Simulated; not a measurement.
The cell is LuBi as a honeycomb monolayer; cell and atoms were relaxed with r2SCAN. In-plane lattice: a = 5.035 Å, b = 5.035 Å, γ = 120.0°; thickness between the outer nuclei 0.01 Å. Lu has 3 Bi at 2.91 Å; Bi has 3 Lu at 2.91 Å.

```
CELL_PARAMETERS angstrom
5.03460 0.00000 0.00000
-2.51730 4.36009 0.00000
0.00000 0.00000 24.60000
ATOMIC_POSITIONS crystal
Lu 0.33333 0.66667 0.33320
Bi 0.66667 0.33333 0.33347
```
Periodic in the plane only; c spans the vacuum.

The questions ask for values computed with an electronic-structure code on this geometry. Values at 0 K without nuclear motion; no magnetic order is allowed, and the phase may be a hypothetical one.

**Question.** What gap does PBE give, and where are the band edges?

**Answer.** With PBE the valence top lies at M and the conduction bottom at Γ, 1.28 eV higher; the smallest vertical gap, at Γ, is 1.44 eV.

**Question.** What does PBE+SOC give for the gap (6×6×1 mesh)?

**Answer.** The PBE+SOC gap is indirect, 1.00 eV (M to Γ), below the direct gap of 1.27 eV at Γ. The gap differs by -0.28 eV from PBE's.

**Question.** How does the gap change from PBE to r2SCAN (6×6×1)?

**Answer.** r2SCAN gives an indirect gap of 1.76 eV, from M to Γ; the least direct gap is 1.90 eV at Γ. The gap differs by +0.48 eV from PBE's.

**Question.** How does the gap change from PBE to HSE06 (6×6×1)?

**Answer.** With HSE06 the valence top lies at K and the conduction bottom at Γ, 1.99 eV higher; the smallest vertical gap, at Γ, is 2.15 eV. The gap differs by +0.71 eV from PBE's.

**Question.** What does HSE06+SOC give for the gap (6×6×1 mesh)?

**Answer.** HSE06+SOC gives an indirect gap of 1.65 eV, from M to Γ; the least direct gap is 1.96 eV at Γ. Spin-orbit coupling itself accounts for -0.34 eV. The gap differs by +0.37 eV from PBE's.

Only the levels marked +SOC include spin-orbit coupling.

Set aside, since their points miss a band edge that the other levels read or their mesh is too coarse: LC-ωPBE.

Cost: 7 timed runs behind this (inputs of 2 atoms) took 8.7 s to 1.9 min of wall time each (median 59 s), on 2 threads of AMD EPYC 7R13 (Zen 3), plus one NVIDIA H100 GPU for 5 of the runs. For example: PBE band structure, 8.7 s on 2 threads; r2SCAN single point, 14 s on 2 threads; r2SCAN relaxation, 59 s on one NVIDIA H100 GPU, with 2 threads; PBE relaxation, 82 s on one NVIDIA H100 GPU, with 2 threads; HSE06 single point, 92 s on one NVIDIA H100 GPU, with 2 threads. The times give a sense of scale, and aren't a controlled comparison. The hosts were shared, so the times are rough. The program was a development build.
